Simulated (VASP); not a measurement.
Input of a VASP 6.6.1 run:

INCAR

```
SYSTEM = PtS
PREC = Accurate
ENCUT = 520
EDIFF = 1E-6
ISMEAR = -1
SIGMA = 0.05
LREAL = .FALSE.
LASPH = .TRUE.
NELM = 80
ALGO = Normal
ISIF = 2
LWAVE = .FALSE.
LCHARG = .FALSE.
GGA = PE
NBANDS = 15
```

KPOINTS

```
regular mesh
0
G
  13 13 13
  0 0 0
```

Contents of POSCAR:

```
PtS
1.0
    0.0000000000      2.5452192329      2.5452192329
    2.5452192329      0.0000000000      2.5452192329
    2.5452192329      2.5452192329      0.0000000000
Pt S
1 1
Direct
    0.0000000000      0.0000000000      0.0000000000
    0.5000000000      0.5000000000      0.5000000000
```

Potentials or basis: VASP PAW PBE potentials, release 64 (Pt, S).

The run is started by

```sh
$ cat potpaw_PBE.64/Pt/POTCAR potpaw_PBE.64/S/POTCAR > POTCAR
$ mpirun -np 1 vasp_std > vasp.out
```

Problem. What does it give for the band gap on the k mesh?

Solution. None (metal or under the smearing width).

Problem. What does it give for the pressure?

Solution. -3.7 GPa.

The run has no spin-orbit coupling, so splittings on Pt are missing.

The PBE single point behind this (2 atoms in its input) took 33 s on one MPI rank of Intel Xeon Platinum 8488C (Sapphire Rapids). The host was shared with other jobs, which can slow a run.
